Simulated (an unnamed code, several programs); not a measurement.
An ordered 4-atom cell of LaScN2 on the wurtzite lattice (P3m1), relaxed with PBE in the unnamed code (plane waves, PAW): it is trigonal, P3m1 (No. 156); a = 3.833 Å, c = 5.723 Å in the conventional setting, 18.20 Å³ an atom. Sc is surrounded by 4 N at 2.04–2.25 Å; La is surrounded by 4 N at 2.32–2.56 Å; N is surrounded by 1 Sc at 2.04 Å and 3 La at 2.32 Å; N is surrounded by 3 Sc at 2.25 Å and 1 La at 2.56 Å. The cell was then scaled with its shape and fractional coordinates held, which makes it stiffer than a relaxed compression. (Calculated; spin-unpolarised; the phase may be known or hypothetical.)

```
V (Å³/atom)  E (meV/atom)
     17.109         24.97
     17.655          5.95
     18.201          0.00
     19.293         20.51
```

**Question.** Pass a cubic E = c₀ + c₁u + c₂u² + c₃u³, with u = V − 18.065 Å³, through these points.

**Answer.** c₀ = 0.35, c₁ = -5.250, c₂ = 19.780, c₃ = -1.7407 (meV and Å³).

**Question.** Where is the minimum, and what bulk modulus follows?

**Answer.** dE/du = 0 at u = +0.135, so V₀ = 18.20 Å³. B = V₀ d²E/dV² = 18.20 × (2c₂ + 6c₃u) = 18.20 × 38.149 = 694 meV/Å³, and 1 meV/Å³ is 0.16022 GPa: 111 GPa. A third-order Birch-Murnaghan fit to all five points gives 18.20 Å³ and 110 GPa.

**Question.** Predict the energy and the pressure at the withheld volume, 18.747 Å³.

**Answer.** With u = +0.682: E ≈ 5.42 meV and P = −dE/dV ≈ -3.09 GPa. The run gives 5.36 meV and, from its stress, -3.08 GPa.

Time and hardware: 5 of the runs behind this (PBE single point; inputs of 4 atoms) took 2.2 to 2.4 s of wall time each (median 2.3 s), on 2 threads of Arm Neoverse V1. Launch command: `dft run input.yaml --threads 2 --pin off --max-ram 2764MiB --backend cpu --events-out ev --progress --plain --runs-dir out`. The hosts were shared with other jobs. The unnamed code was a development build.
